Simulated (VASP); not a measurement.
The system is PtSeS.

```xyz
3
Lattice="3.6285 0.0000 0.0000 -1.8142 3.1424 0.0000 0.0000 0.0000 5.7228" Properties=species:S:1:pos:R:3 pbc="T T T"
Pt    0.0000    0.0000    0.0000
Se    1.8142    1.0475    4.4619
S     0.0000    2.0949    1.2609
```

The cell comes from a database or a generator and needn't be the stable form of this composition.

```yaml
Program: VASP 6.6.1
Task: relaxation of cell and atoms
Functional: PBEsol
Dispersion: D3(BJ)
Potentials_or_basis: VASP PAW PBE potentials, release 64 (Pt, Se, S)
Cutoff: 600 eV
k_mesh: 3 × 3 × 2
Occupations: gaussian, width 0.02 eV
Spin: no spin polarisation
```

At the start: pressure -3.4 GPa; volume 21.75 Å³/atom.

Question: How do energy, volume and symmetry change on relaxing?

Answer: Over 20 steps the energy falls by 88.8 meV/atom and the volume is 17.93 Å³/atom (-17.6 %); space group P3m1 (No. 156, to 0.05 Å).

Step by step:
| step | energy change (eV) | largest force (eV/Å) | pressure (GPa) | volume (Å³) |
| --- | --- | --- | --- | --- |
| 1 | 0.0000 | 1.2110 | -3.43 | 65.25 |
| 2 | -0.0332 | 1.0842 | 4.88 | 60.96 |
| 3 | -0.0626 | 0.6750 | 1.17 | 62.64 |
| 4 | -0.0805 | 0.5463 | -1.78 | 62.91 |
| 5 | -0.0820 | 0.4076 | -1.15 | 62.85 |
| 6 | -0.1075 | 0.4022 | -1.11 | 61.78 |
| 7 | -0.1764 | 0.3890 | -0.49 | 58.56 |
| 8 | -0.2419 | 0.4321 | 4.51 | 52.04 |
| 9 | -0.2428 | 0.5811 | 2.53 | 54.21 |
| 10 | -0.2483 | 0.5153 | 3.65 | 52.93 |
| 11 | -0.2582 | 0.2824 | 2.28 | 52.83 |
| 12 | -0.2594 | 0.1458 | 1.51 | 52.77 |
| 13 | -0.2595 | 0.1616 | 1.59 | 52.78 |
| 14 | -0.2619 | 0.1455 | 1.18 | 53.02 |
| 15 | -0.2652 | 0.0952 | -0.01 | 53.76 |
| 16 | -0.2653 | 0.0892 | -0.14 | 53.84 |
| 17 | -0.2656 | 0.0749 | -0.09 | 53.82 |
| 18 | -0.2662 | 0.0455 | 0.05 | 53.76 |
| 19 | -0.2663 | 0.0390 | 0.13 | 53.73 |
| 20 | -0.2664 | 0.0082 | -0.08 | 53.78 |

Final structure:
```yaml
crystal:
  lattice:
    - [3.63851, 0.00000, 0.00000]
    - [-1.81925, 3.15104, 0.00000]
    - [0.00000, 0.00000, 4.69116]
  atoms:
    - { symbol: Pt, position: [0.00000, 0.00000, 0.01031] }
    - { symbol: Se, position: [0.66667, 0.33333, 0.73320] }
    - { symbol: S, position: [0.33333, 0.66667, 0.25648] }
```

Caveat: the k mesh is coarse (spacing up to 0.67 Å⁻¹), so the values aren't converged; the volume moved by over 15 % at a fixed basis, so the end points are rough; the PAW data sets were made with another functional, which shifts forces and pressure a little.

Run time: the PBEsol+D3(BJ) cell relaxation behind this (3 atoms in its input) needed 81 s of wall time on one MPI rank of Intel Xeon 6975P-C (Granite Rapids). The command was `mpirun -np 1 vasp_std > vasp.out`. The host was shared, so the time is rough.
